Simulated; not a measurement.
## Calculated with an electronic-structure code: GdB2Rh3, settings compared

Input:

```yaml
crystal:
  lattice:
    - [4.431563, 0.930073, 0.143146]
    - [0.367728, 4.256089, 0.86734]
    - [0.43505, -0.310437, 4.277552]
  atoms:
    - { symbol: B, position: [0.650419, 0.416755, 0.93813] }
    - { symbol: B, position: [0.806311, 0.74245, 0.849953] }
    - { symbol: Gd, position: [0.131371, 0.09251, 0.712152], spin: 6.8 }
    - { symbol: Rh, position: [0.541023, 0.465422, 0.468942] }
    - { symbol: Rh, position: [0.511963, 0.028593, 0.177811] }
    - { symbol: Rh, position: [0.030158, 0.702197, 0.279317] }
kpoints:
  mp_grid: { grid: [4, 4, 4], shift: [0.5, 0.5, 0.0] }
magnetization:
  spin_polarized: true
scf:
  occupations: { method: fermi_dirac }
hamiltonian:
  pseudopotentials: { kind: paw }
  xc: pbe
basis:
  ecutwfc: 420
output:
  forces: true
  stress: true
  eigenvalues: true
```

Launch command:

```bash
dft run input.yaml --threads 1 --pin off --max-ram 2560MiB --backend cpu --events-out ev --progress --plain --runs-dir out
```

Origin of the cell: a disordered cell, so it need not be a known compound.

The smearing width isn't typed, so it takes its default of 0.1 eV.

Output of this run (shortened):

```
Pseudopotentials: kind: paw
Pseudopotential: B, paw, valence charge 3, recommended cutoff 420 eV (normal), B.paw
Pseudopotential: Gd, paw, valence charge 18, recommended cutoff 420 eV (normal), Gd.paw
Pseudopotential: Rh, paw, valence charge 17, recommended cutoff 420 eV (normal), Rh.paw
Functional definition: PBE
  exchange = pbe_x(kappa = kappa, mu = beta*pi^2/3)
  correlation = pbe_c(beta = beta)
Crystal: 6 atoms, lattice volume = 80.479 Å³
Basis set: ecut = 420 eV, 1565 PW (Γ), exchange–correlation on 64×60×60 points (8 copies of the dense FFT grid, shifted against one another)
Bands: 50, of which v1, the nominal top of the filled ones, is band 38 counted from 1 (37 counted from 0)
Symmetry: 1 space group operations
Space group: P1 (ITA 1), of the structure as read, at distance tolerance 4.3e-5 Å
[… 9 lines left out …]
Initial density: superposition of atomic densities (chi_scale 0.1, normalization cell, long waves kept (reshape's long-wave potential 0.00 eV rms))
Starting moments: Σ|m| = 6.8 μB on 1 of 6 sites
Functional: x = pbe(κ = 0.804, μ = 0.219515), c = pbe(β = 0.066725)
SCF iter   1: F=—  HF=-28863.078897 eV  Δρ=1.23e-1  dr2=8.71e1  dr2_m=3.14e-2  M=6.769 μB ∫|m|=7.016 μB
SCF iter   2: F=—  HF=-28852.693826 eV  Δρ=4.00e-2  dr2=9.52e0  dr2_m=2.69e-2  M=6.784 μB ∫|m|=6.950 μB  defer=10
SCF iter   3: F=—  HF=-28851.460820 eV  Δρ=1.68e-2  dr2=5.95e-1  dr2_m=3.25e-2  M=6.830 μB ∫|m|=6.959 μB  defer=57
SCF iter   4: F=—  HF=-28851.528495 eV  Δρ=1.18e-2  dr2=2.29e-1  dr2_m=2.23e-2  M=6.856 μB ∫|m|=6.990 μB  defer=61
SCF iter   5: F=—  HF=-28851.661990 eV  Δρ=8.16e-3  dr2=2.01e-1  dr2_m=2.19e-3  M=6.929 μB ∫|m|=7.065 μB  defer=61
[… 4 lines left out …]
SCF iter  10: F=—  HF=-28851.685977 eV  Δρ=7.94e-5  dr2=2.15e-5  dr2_m=6.94e-7  M=6.967 μB ∫|m|=7.114 μB  defer=64
SCF iter  11: F=—  HF=-28851.685978 eV  Δρ=1.59e-5  dr2=7.50e-7  dr2_m=3.47e-8  M=6.967 μB ∫|m|=7.115 μB  defer=64
SCF iter  12: F=—  HF=-28851.685978 eV  Δρ=1.19e-5  dr2=4.60e-7  dr2_m=1.65e-8  M=6.967 μB ∫|m|=7.115 μB  defer=64
SCF iter  13: F=—  HF=-28851.685978 eV  Δρ=6.51e-6  dr2=1.94e-7  dr2_m=1.61e-9  M=6.967 μB ∫|m|=7.115 μB  defer=64
SCF iter  14: F=-28851.685978 eV  HF=-28851.685978 eV  Δρ=2.70e-6  dr2=2.49e-8  dr2_m=2.92e-10  M=6.967 μB ∫|m|=7.115 μB
SCF 1 converged in 14 iterations: F = -28851.685978 eV  dr2 = 2.49e-8
SCF converged after 14 iterations
Magnetization: 6.9668 μB (40.9834 up, 34.0166 down)
Absolute magnetization: 7.1136 μB (∫|ρ↑−ρ↓|, with the PAW one-centre terms)
Spin contamination: 0.2536 ħ² per cell (⟨S²⟩ above its minimum at these occupations)
Per-site moments (μB) at R_I (Å): [(-0.004215, 0.718116), (-0.008988, 0.718116), (6.775747, 0.985042), (-0.023076, 0.868738), (-0.006094, 0.856798), (0.005266, 0.896827)]
Free energy (F): -28851.685978 eV
Harris-Foulkes:  -28851.685978 eV  (|F-HF|=2.79e-8)
Internal energy: -28851.535392 eV  (E = F + TS)
E sigma→0 (E₀):  -28851.610685 eV
Entropy (-TS):   -0.150586 eV (-25.098 meV/atom)
Fermi energy:    18.097308 eV
--- Per-component energies (eV) ---
  E_band       = -302.392596
  E_kinetic    = 2235.617731
  E_local      = -7776.606990  (includes V_loc(G=0)·N_el)
  E_nonlocal   = 1382.818495
  E_hartree    = 2977.496185
  E_xc         = -967.945051
  E_vxc        = -1171.346106  (∫ρ·V_xc dr)
  E_paw        = -17370.455742  (= ΣΔE_a)
  E_vpaw       = -927.869200  (= ΣTr[D̂ρ^β])
  E_aug_tail   = 0.002637  (compensation charges beyond the density's cutoff)
  E_ewald      = -9332.462657
  E_smearing   = -0.150586  (= −TS)
  Σ components = -28851.685978   (vs F -28851.685978, Δ=0.00e0)
[… 2 lines left out …]
  atom   2  B     -0.903416    -2.478033    -1.072387
  atom   3  Gd     1.330365     0.702370     0.259431
  atom   4  Rh     2.520811     0.833570     1.707684
  atom   5  Rh    -1.559167     0.981183    -1.967911
  atom   6  Rh     0.366162    -1.433820    -0.179159
  max |Σ_I F_I| component: 4.06e-5 eV/Å
--- Stress (GPa, compression-positive) ---
       30.812390      -3.823158       2.001103
       -3.823158      18.195966      -0.506060
        2.001104      -0.506058       8.185329
  P = ⅓ Tr σ = 19.0646 GPa (190.646 kbar)
```

The same input was run again with these changes:

1. `scf.initial_density.chi_scale` default → 0.1
2. `hamiltonian.xc` pbe → lda
3. `scf.mixing.algorithm` default → broyden; `scf.mixing.beta` default → 0.05; `basis.ecutwfc` 420 → "36.7 Ry"; `basis.xc_grid` default → 3
4. `scf.n_extra_bands` default → 2; `hamiltonian.xc` pbe → revpbe

```tsv
run	end	SCF iterations	P (GPa)	max force component (eV/Å)	moment (μB)	ΔE(σ→0) (meV/atom)
base	converged	14	19.06	2.521	6.97	0
1	converged	14	19.06	2.521	6.97	0.00
2	converged	13	6.95	2.404	6.96	–
3	converged	35	19.04	2.520	6.97	-1.91
4	input refused	0	–	–	–	–
```

Energies are compared only where functional, datasets, charge and starting cell are the same.

Caveats of the base run: f shells without a U or exact exchange are poorly placed; no spin-orbit coupling, though heavy elements are present; one start, so the magnetic state may not be the lowest; the k mesh is coarse if the cell is a metal.

The base run ran for 36 s on 1 thread of Intel(R) Xeon(R) Platinum 8488C (Sapphire Rapids), with other jobs on the host, peak memory 0.54 GiB, from the program's own first density.
